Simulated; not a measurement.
Method: DFT PBE, scalar-relativistic, plane waves, PAW. All cells share a 420 eV cutoff and Γ-centred k meshes spaced at most about 0.3 Å⁻¹ (about 0.25 or finer for metals, 2π included). No spin polarisation.

Temperature and zero-point effects are left out.

Compare these two cells of Li7Sb, each relaxed at this level.

A.

```cif
data_structure
_symmetry_space_group_name_H-M 'R-3m:H'
_symmetry_Int_Tables_number 166
_cell_length_a 5.0208
_cell_length_b 5.0208
_cell_length_c 20.7641
_cell_angle_alpha 90.000
_cell_angle_beta 90.000
_cell_angle_gamma 120.000
_cell_volume 453.30
loop_
_atom_site_label
_atom_site_type_symbol
_atom_site_symmetry_multiplicity
_atom_site_Wyckoff_symbol
_atom_site_fract_x
_atom_site_fract_y
_atom_site_fract_z
_atom_site_occupancy
Li1 Li 9 d 0.16667 0.33333 0.83333 1
Li2 Li 6 c 0.00000 0.00000 0.70871 1
Li3 Li 6 c 0.66667 0.33333 0.75455 1
Sb1 Sb 3 a 0.00000 0.00000 0.00000 1
```

B.

```cif
data_structure
_symmetry_space_group_name_H-M 'C2/m'
_symmetry_Int_Tables_number 12
_cell_length_a 7.7411
_cell_length_b 11.1351
_cell_length_c 5.4726
_cell_angle_alpha 90.000
_cell_angle_beta 134.222
_cell_angle_gamma 90.000
_cell_volume 338.06
loop_
_atom_site_label
_atom_site_type_symbol
_atom_site_symmetry_multiplicity
_atom_site_Wyckoff_symbol
_atom_site_fract_x
_atom_site_fract_y
_atom_site_fract_z
_atom_site_occupancy
Li1 Li 4 e 0.75000 0.75000 0.00000 1
Li2 Li 8 j 0.26349 0.62732 0.42373 1
Li3 Li 2 d 0.50000 0.00000 0.50000 1
Sb1 Sb 2 a 0.00000 0.00000 0.00000 1
```

**Question.** Which would you expect to be lower, and how large is the difference?

**Answer.** A is lower, by 38 meV/atom. A has space group R-3m (No. 166), 18.9 Å³/atom and no gap on its mesh; B has space group C2/m (No. 12), 21.1 Å³/atom and no gap. Counting Li atoms around Sb (those within 1.25 times the shortest such distance or 1.15 times the sum of covalent radii; a plus sign parts nearer from farther groups), A has Sb 6+6+6 and B has Sb 6. The denser one is the lower, and pressure would at first widen the difference. In A, Li on a site of symmetry 2/m is surrounded by 4 Li at 2.51 Å and 6 Li at 2.97–3.00 Å; Li on a site of symmetry 3m is surrounded by 1 Li at 2.70 Å, 6 Li at 2.97–3.05 Å, 3 Sb at 3.03 Å and 3 Li at 3.38 Å; around Sb lie 6 Li at 3.03 Å, 6 Li at 3.43 Å and 6 Li at 3.75 Å; 1 more site not described. In B, Li on a site of symmetry -1 is surrounded by 2 Li at 2.63 Å; around Li on a site of symmetry 1 lie 4 Li at 2.63–2.91 Å, 1 Sb at 2.69 Å and 1 Li at 3.07 Å; around Sb lie 6 Li at 2.69–2.77 Å; 1 more site not described. Both come from invented guesses. The lowest form computed isn't among them: it has space group P-6m2 (No. 187), 18.8 Å³/atom and lies 130 meV/atom below the best shown.

Spin–orbit coupling, which can matter for Sb, is left out. Cells relaxed within their symmetry can be saddle points. Some structure types and database cells were kept out of the candidates from the start, so a known form may be missing.
